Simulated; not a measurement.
Start of a relaxation of Al₄C:

```
Al C
1.0
     0.00000    5.00416    3.12285
     4.95112    0.00000    3.12285
     4.95112    5.00416    0.00000
Al C
8 2
Direct
  0.52500 0.47500 0.28900
  0.47500 0.52500 0.71100
  0.96100 0.53900 0.72500
  0.53900 0.96100 0.77500
  0.02800 0.99400 0.78800
  0.99400 0.02800 0.19000
  0.46200 0.06000 0.22200
  0.06000 0.46200 0.25600
  0.50500 0.50500 0.99500
  0.25500 0.25500 0.74500
```

Level of theory: DFT PBE, scalar-relativistic, plane waves, PAW. Cutoff 420 eV, Gaussian smearing, Γ-centred meshes. Cell and atoms relax first on a coarse mesh and then on a finer one. In between, the cell is made exact in the group found at 0.06 Å. In metals the finer mesh still leaves noise of several meV/atom or more. The steps can't lower the symmetry of their start. No spin polarisation in the relaxation; trial moments died out in a coarse test.

A guess keeps its type if space group and coordination stay and the shape of the cell changes little (axis ratios within about 15 %, angles within 6°); the volume may change.

Question: Does it keep its structure type, or change into something else?

Answer: It doesn't keep its type. The symmetry stays Fdd2 (No. 43). The volume per atom shrinks by 6.8 %, from 15.5 to 14.4 Å³. The shortest distance goes from 2.04 Å (Al–C) to 2.01 Å (Al–C). Counting neighbours within 15 % of an atom's shortest distance, the start has Al 1/2, C 6 and the end Al 1/2, C 6. In detail, at the end around Al on its first site lie 2 C at 2.01–2.08 Å; Al on its second site has 1 C at 2.29 Å; C has 4 Al at 2.01–2.08 Å and 2 Al at 2.29 Å.

Space group Fdd2 (No. 43). a = 9.067 Å, b = 9.182 Å, c = 6.930 Å, α = 90.00°, β = 90.00°, γ = 90.00°
| atom | site | symmetry | x | y | z |
| --- | --- | --- | --- | --- | --- |
| Al | 16b | 1 | 0.8677 | 0.0646 | 0.5159 |
| Al | 16b | 1 | 0.8623 | 0.1204 | 0.9724 |
| C | 8a | ..2 | 0.2500 | 0.2500 | 0.9964 |

The last run used an 8×8×8 mesh for its 10-atom cell and Gaussian smearing of 0.10 eV. A structure relaxed within its symmetry needn't be a true minimum.

In counts of neighbours, a slash parts the counts of unlike sites.

Wall time of the runs with 10 atoms in the input, where recorded: PBE single point (3 runs), 6.7 to 33 s each; PBE cell relaxation (2 runs), 53 s to 7.9 min each. They ran on one thread of Intel Xeon at 2.7 GHz. Launch command: `dft run input.yaml --threads 1 --pin off --max-ram 2560MiB --backend cpu --events-out ev --progress --plain --runs-dir out`. The times give a sense of scale, and aren't a controlled comparison. The hosts were shared, so the times are rough. The program was a development build.
